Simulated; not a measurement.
**⁹¹Zr NMR of the central transition in ZrO₂ at a changed volume**

Cell: a refined structure from the COD, relaxed with PBE at fixed cell and then changed (volume scaled by 0.96, ions relaxed).

Space group P4_2/nmc:1 (No. 137); a = 3.5475, c = 5.1070 Å.

```
site  Wyckoff  site symmetry       x       y       z
  Zr       2a           -4m2  0.0000  0.0000  0.0000
   O       4d           2mm.  0.0000  0.5000  0.2088
```

One atom of each set is listed.

All values are calculated (DFT, PBE, plane waves and PAW, scalar-relativistic, 420 eV cutoff, Γ-centred 8×8×6 k-points, Fermi–Dirac smearing 0.02 eV), not measured.

⁹¹Zr has I = 5/2 and Q = -176.0 mb (Pyykkö 2018); at 21.1 T its Larmor frequency is ν₀ = 83.9 MHz. Only the quadrupole interaction is simulated: positions count from each site's isotropic chemical shift, and J coupling is left out, as are shift anisotropy and dipolar coupling, which fast spinning averages.

(1) What does the ⁹¹Zr spectrum (fast magic-angle spinning) show for each site?

Answers

(1) 

```
site         first shell  C_Q (MHz)     η  P_Q (MHz)  δ_QIS (ppm)  breadth (kHz)
  Zr  8 O at 2.07–2.31 Å      -15.7  0.00       15.7         -211           37.9
```

δ_QIS = −(ν_Q²/30ν₀²)[I(I+1) − 3/4](1 + η²/3) × 10⁶ ppm with ν_Q = 3|C_Q|/[2I(2I−1)]; it falls as 1/B₀² in ppm, and the breadth as 1/B₀ in kHz.

The broadest static pattern spans 92 kHz. The table holds for spinning faster than that; slower spinning leaves sidebands.

An axis of threefold or higher order runs through Zr, so V_zz lies along it and η is zero.

Without spin–orbit coupling (the program notes it for Zr) the gradients can shift by some per cent, and by up to a factor of two, as the program warns. At this changed cell the PBE pressure is 15 GPa.

The run behind this (6 atoms in its input) needed 13 s of wall time on one thread of Intel Xeon 6975P-C (Granite Rapids), with a peak memory of 0.51 GiB. The command was `dft run input.yaml --threads 1 --pin off --max-ram 3072MiB --backend cpu --events-out ev --progress --plain --runs-dir out`. The host was shared, so the time is rough. The program was a development build.
